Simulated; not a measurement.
The cell of Sn4Ge3Te is invented: species swapped into a database cell of Mg4Te3Se (P-4m2, No. 115), with Sn on the Mg sites, Ge on the Te sites and Te on the Se sites. Lengths were set from tabulated atomic sizes, so they are only a guess.

```yaml
crystal:
  lattice:
    - [4.52269, 0.00000, 0.00000]
    - [0.00000, 4.52269, 0.00000]
    - [0.00000, 0.00000, 12.73747]
  atoms:
    - { symbol: Sn, position: [0.50000, 0.00000, 0.60787] }
    - { symbol: Sn, position: [0.00000, 0.50000, 0.39213] }
    - { symbol: Sn, position: [0.50000, 0.00000, 0.13068] }
    - { symbol: Sn, position: [0.00000, 0.50000, 0.86932] }
    - { symbol: Ge, position: [0.50000, 0.50000, 0.26162] }
    - { symbol: Ge, position: [0.00000, 0.00000, 0.00000] }
    - { symbol: Ge, position: [0.50000, 0.50000, 0.73838] }
    - { symbol: Te, position: [0.00000, 0.00000, 0.50000] }
```

These are results of DFT PBE, scalar-relativistic, plane waves, PAW, not measurements. Cutoff 420 eV, Gaussian smearing, Γ-centred meshes. Cell and atoms relax first on a coarse mesh, the cell is then made exact in the group found at 0.06 to 0.08 Å, and last on a converged mesh; the steps can't lower the symmetry of their start. No spin polarisation.

A guess keeps its type if space group and coordination stay and the shape of the cell changes little (axis ratios within about 15 %, angles within 6°); the volume may change.

Problem. Will the relaxed cell still be of the starting type?

Solution. It keeps its type. The symmetry stays P-4m2 (No. 115). The volume per atom grows by 2.9 %, from 32.6 to 33.5 Å³. The shortest distance goes from 2.65 Å (Sn–Te) to 2.71 Å (Sn–Ge). The ratio c/a of the conventional cell changes by a factor of 1.06. Counting neighbours within 15 % of an atom's shortest distance, the start has Ge 4, Sn 4, Te 4 and the end Ge 4, Sn 4, Te 4.

Energies over the elements count from the elements' standard structures at the same level, with no fitted energy shifts. The references include grey tin.

Problem. At what energy does it end?

Solution. +0.12 eV/atom. A positive value: parting into the elements would lower its energy.

The last run used an 8×8×4 mesh (in the run's order of axes) for its 8-atom cell and Gaussian smearing of 0.10 eV. Spin–orbit coupling, which can matter for Te, is left out. The reference form of Te is held partly by dispersion forces, which this level lacks. A structure relaxed within its symmetry needn't be a true minimum. Another cell of the same search, in Cmmm, lies 23 meV/atom lower, so this cell isn't the stable form at this level.

Timing: 3 of the runs behind this (PBE cell relaxation; inputs of 8 atoms) took 65 s to 7.1 min of wall time each, on one thread of Intel Xeon 6975P-C (Granite Rapids). Launch command: `dft run input.yaml --threads 1 --pin off --max-ram 2560MiB --backend cpu --events-out ev --progress --plain --runs-dir out`. The hosts were shared, and the program was a development build.
